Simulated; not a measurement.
**Notes on SiNi₂**

```xyz
6
Lattice="-2.7351 2.7351 2.3274 2.7351 -2.7351 2.3274 2.7351 2.7351 -2.3274" Properties=species:S:1:pos:R:3 pbc="T T T"
Si    0.0000    0.0000    1.1637
Si    0.0000    0.0000    3.4911
Ni    0.9173    3.6524    0.0000
Ni    1.8177    0.9173    0.0000
Ni    1.8177   -0.9173    2.3274
Ni    0.9173    1.8177    2.3274
```

Level: PBE, no spin polarisation; 420 eV; 10×10×10 Γ-centred mesh; fermi-dirac occupations (width 0.1 eV); the program, fixed geometry.

- At the Fermi level: It is a metal, with about 2.6 states/eV a cell as the mean within 0.25 eV of the Fermi level, mostly Ni d (70 %) and Si p (20 %).
- Forces: The largest is on Ni3 (and as large on other atoms): 0.31 eV/Å, components (-0.22, -0.22, 0.00). It makes 106° with the line to a nearest neighbour, Si1 at 2.35 Å.
- Stress: The pressure is -0.7 GPa (compression positive), so with the atoms held at these fractions the cell would first shrink. The principal stresses -5.6, -5.6, 9.3 GPa differ, so its shape would change too.
- Charges: Bader charges in e: Si +0.27, Ni -0.13. In the mean Si gives up most and Ni takes most.
- Formation energy: -0.36 eV an atom against the elements' usual phases (free molecules for gases, crystals otherwise, with no correction for O₂ or N₂), so it is bound against them; other compounds may still compete. Relaxing would lower it.

Origin: a known structure type with other elements, at an estimated volume, so it need not be a known compound. Caveats: no spin polarisation, so a magnetic state may lie lower.

Cost: the run behind this (6 atoms in its input) took 83 s of wall time on one thread (processor not recorded). The program was a development build.
